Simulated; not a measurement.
Method: DFT PBE, scalar-relativistic, plane waves, PAW. All cells share a 420 eV cutoff and Γ-centred k meshes spaced at most about 0.3 Å⁻¹ (about 0.25 or finer for metals, 2π included). No spin polarisation.

Each guess is relaxed in cell and atoms at zero pressure, on a coarse mesh first where it starts far from rest and then on a converged one. The steps can't lower the symmetry of the start, but it can rise. Energies are static (0 K, no zero-point motion).

Two unrelaxed guesses for Ge₂SbO₃:

A.

```xyz
6
Lattice="5.0912 0.0000 0.0000 0.0000 5.0912 0.0000 0.0000 0.0000 4.1177" Properties=species:S:1:pos:R:3 pbc="T T T"
Ge    0.0000    0.0000    2.0589
Ge    2.5456    2.5456    2.0589
Sb    0.0000    0.0000    0.0000
O     2.5456    2.5456    0.0000
O     0.0000    2.5456    2.0589
O     2.5456    0.0000    2.0589
```

B.

```xyz
6
Lattice="5.1864 0.0000 0.0000 -2.5932 4.4916 0.0000 0.0000 0.0000 4.0989" Properties=species:S:1:pos:R:3 pbc="T T T"
Ge    0.0000    2.9944    0.0000
Ge    2.5932    1.4972    0.0000
Sb    0.0000    0.0000    0.0000
O     2.5932    0.0000    2.0495
O    -1.2966    2.2458    2.0495
O     1.2966    2.2458    2.0495
```

Question: Where do they end, and which end is lower?

Answer: B ends lower, by 26 meV/atom. A: P4/mmm at 17.8 Å³/atom → P4/mmm at 15.9 Å³/atom; B: P6/mmm at 15.9 Å³/atom → P6/mmm at 13.8 Å³/atom. The shortest distance is 2.09 Å (Ge–O) in the end of A and 2.21 Å (Ge–O) in the end of B. The end of B holds Sb–Sb chains (shortest 2.94 Å); in the end of A the shortest Sb–Sb distance is 4.18 Å. End of A. Conventional cell: a = 4.183 Å, c = 5.455 Å. Around Ge on its first site lie 4 O at 2.09 Å and 2 Sb at 2.73 Å; around Sb lie 2 Ge at 2.73 Å, 4 O at 2.96 Å and 8 O at 3.44 Å; O on a site of symmetry 4/mmm has 2 Ge at 2.73 Å, 4 Sb at 2.96 Å and 8 O at 3.44 Å (long contacts); 2 more sites not described. End of B. Conventional cell: a = 5.704 Å, c = 2.943 Å. Around Ge lie 6 O at 2.21 Å, 2 Ge at 2.94 Å, 3 Sb at 3.29 Å and 3 Ge at 3.29 Å; Sb is surrounded by 2 Sb at 2.94 Å, 12 O at 3.21 Å and 6 Ge at 3.29 Å; around O lie 4 Ge at 2.21 Å, 6 O at 2.85–2.94 Å and 4 Sb at 3.21 Å.

Ends held by symmetry can be saddle points. Neither end is the lowest form computed: that has space group R-3m (No. 166) and lies 0.45 eV/atom below the better end. The k mesh leaves some 4 meV/atom of noise in the energy of each metallic cell. These runs have no spin–orbit coupling, which can matter for Sb. In P6/mmm, P4/mmm an odd number of electrons in the primitive cell allows no gap without spin; a larger cell or a magnetic state could open one. Some candidate types were left out of the draw beforehand, so a known form may be missing.
